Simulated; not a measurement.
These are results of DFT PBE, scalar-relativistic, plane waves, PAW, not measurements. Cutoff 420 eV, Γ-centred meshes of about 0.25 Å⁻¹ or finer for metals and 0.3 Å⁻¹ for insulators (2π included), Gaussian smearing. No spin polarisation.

All energies are static (0 K, no zero-point motion).

Compare these two cells of TePd2Se5, each relaxed at this level.

A.

```
Te Pd Se
1.0
     1.89677   -5.97847    0.00000
     1.89677    5.97847    0.00000
     0.00000    0.00000   15.99662
Te Pd Se
2 4 10
Cartesian
  1.8968 -0.4725 3.9992
  1.8968 0.4725 11.9975
  1.8968 -3.9688 1.3566
  1.8968 -3.9688 6.6417
  1.8968 3.9688 9.3549
  1.8968 3.9688 14.6400
  1.8968 0.3206 6.6773
  1.8968 0.3206 1.3210
  1.8968 -4.3247 3.9992
  1.8968 3.7015 1.2609
  1.8968 3.7015 6.7375
  1.8968 -0.3206 9.3193
  1.8968 -0.3206 14.6756
  1.8968 4.3247 11.9975
  1.8968 -3.7015 14.7358
  1.8968 -3.7015 9.2592
```

B.

```
Te Pd Se
1.0
     3.86146    0.00000    0.00000
    -1.93073    3.34412    0.00000
     0.00000    0.00000   14.75452
Te Pd Se
1 2 5
Direct
  0.00000 0.00000 0.00000
  0.66667 0.33333 0.60658
  0.33333 0.66667 0.39342
  0.66667 0.33333 0.88281
  0.33333 0.66667 0.11719
  0.00000 0.00000 0.50000
  0.33333 0.66667 0.68441
  0.66667 0.33333 0.31559
```

Task: Which form is favoured at zero pressure, and by what margin per atom?

Result: A is lower, by 15 meV/atom. A has space group Cmcm (No. 63), 22.7 Å³/atom and no gap on its mesh; B has space group P-3m1 (No. 164), 23.8 Å³/atom and no gap. Counting Se atoms around Pd and Te (those within 1.25 times the shortest such distance or 1.15 times the sum of covalent radii, 1.27 where that leaves under three), A has Te 4, Pd 6 and B has Te 6, Pd 6. Both come from trial cells of a structure search.

For metals, differences of a few meV/atom aren't resolved. No dispersion correction is applied, so the spacing and binding between layers, chains or molecules are poorly described (P-3m1), and this can change margins and order among such cells. Spin–orbit coupling, which can matter for Te, is left out. Trial moments fell under 0.15 μB along the way in P-3m1; another start might hold them. Cells relaxed within their symmetry can be saddle points.

Wall times, where recorded: PBE single point (2 runs, 8 atoms), 44 s each on one thread; PBE cell relaxation (2 runs, 8 to 16 atoms), 5.4 to 5.8 min each on 1 to 4 threads. They ran on Arm Neoverse V2. Launch command of the longest: `dft run input.yaml --threads 4 --pin off --max-ram 10240MiB --backend cpu --events-out ev --progress --plain --runs-dir out`. The times give a sense of scale, and aren't a controlled comparison. The hosts were shared, so the times are rough. The program was a development build.
